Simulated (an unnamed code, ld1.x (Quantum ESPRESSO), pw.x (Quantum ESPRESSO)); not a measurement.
**Equation-of-state test of one TM potential (iron (Fe))**

| Quantity | Value |
| --- | --- |
| Element | iron |
| Generator | ld1.x (Quantum ESPRESSO) 7.5 |
| Type | norm-conserving Troullier–Martins (Kleinman–Bylander form) |
| Functional | LDA (PW92) |
| Relativity | scalar-relativistic |
| Frozen core | [Ar] |
| Valence charge | 8 |
| Reference configuration | 3d6 4s0.5 4p0 (charge +1.5) |
| Partial waves | 4s (bound): rc 2.45 bohr; 4p (bound, empty): rc 2.05 bohr; 3d (bound): rc 1.85 bohr |
| Local potential | all-electron potential smoothed inside 1.95 bohr (lloc = -1) |
| Core correction | a·sin(br)/r model core inside 1.10 bohr |

Crystal test: fcc Fe in pw.x 7.5, no spin, 17³ k-points, Fermi–Dirac smearing 0.01 Ry, cutoffs 170/680 Ry. The lattice is a test structure that the element need not adopt, and mesh and smearing are coarse. Spin polarisation and strong correlation are left out, which matters for this element.

pw.x input:

```
&control
  calculation='scf', prefix='x', pseudo_dir='./', outdir='./tmp', tstress=.true., disk_io='none'
/
&system
  ibrav=0, nat=1, ntyp=1, ecutwfc=170, ecutrho=680, nbnd=11,
  occupations='smearing', smearing='fd', degauss=0.01
/
&electrons
  conv_thr=1e-09, mixing_beta=0.4, electron_maxstep=70
/
ATOMIC_SPECIES
Fe 1.0 Fe.UPF
CELL_PARAMETERS angstrom
  0.00000000 1.68739231 1.68739231
  1.68739231 0.00000000 1.68739231
  1.68739231 1.68739231 0.00000000
ATOMIC_POSITIONS crystal
Fe 0.0000 0.0000 0.0000
K_POINTS automatic
17 17 17 0 0 0
```

```bash
pw.x < Fe.scf.in > Fe.scf.out
```

**Question.** How does the run end?

**Answer.** It converges; the pressure is -2.38 GPa against 0.65 GPa from all-electron LAPW. The largest radius (2.45 bohr) exceeds half the bond length (2.25 bohr), so the spheres overlap, which is one possible source of error among others. The log shows:

```
     charge density cutoff     =     680.0000  Ry
     scf convergence threshold =      1.0E-09
     Exchange-correlation= PW
     number of k points=   165  Fermi-Dirac smearing, width (Ry)=  0.0100
     iteration #  1     ecut=   170.00 Ry     beta= 0.40
     total energy              =     -49.62120890 Ry
     estimated scf accuracy    <       4.00966608 Ry
     iteration #  2     ecut=   170.00 Ry     beta= 0.40
     total energy              =     -50.38615591 Ry
     estimated scf accuracy    <       0.00184282 Ry
     iteration #  3     ecut=   170.00 Ry     beta= 0.40
     total energy              =     -50.38672989 Ry
     estimated scf accuracy    <       0.00008327 Ry
     iteration #  4     ecut=   170.00 Ry     beta= 0.40
     total energy              =     -50.38673192 Ry
     estimated scf accuracy    <       0.00000414 Ry
     iteration #  5     ecut=   170.00 Ry     beta= 0.40
     total energy              =     -50.38673292 Ry
     estimated scf accuracy    <       0.00000109 Ry
     iteration #  6     ecut=   170.00 Ry     beta= 0.40
     total energy              =     -50.38673317 Ry
     estimated scf accuracy    <       0.00000007 Ry
     iteration #  7     ecut=   170.00 Ry     beta= 0.40
     total energy              =     -50.38673319 Ry
     estimated scf accuracy    <          7.0E-09 Ry
     iteration #  8     ecut=   170.00 Ry     beta= 0.40
     the Fermi energy is    16.3497 ev
!    total energy              =     -50.38673320 Ry
     estimated scf accuracy    <          3.0E-10 Ry
     smearing contrib. (-TS)   =      -0.00710951 Ry
     The total energy is F=E-TS. E is the sum of the following terms:
     one-electron contribution =      10.45476281 Ry
     hartree contribution      =       5.44606753 Ry
     xc contribution           =     -20.26949123 Ry
     ewald contribution        =     -46.01096279 Ry
     convergence has been achieved in   8 iterations
          total   stress  (Ry/bohr**3)                   (kbar)     P=      -23.76
     Message from routine punch:
     Nothing written, as per user request (disk_io='none')
```

Time and hardware: one of the runs behind this took 1.6 s (wall time) on one thread of Arm Neoverse V1. The host was shared with other jobs, which can slow a run.
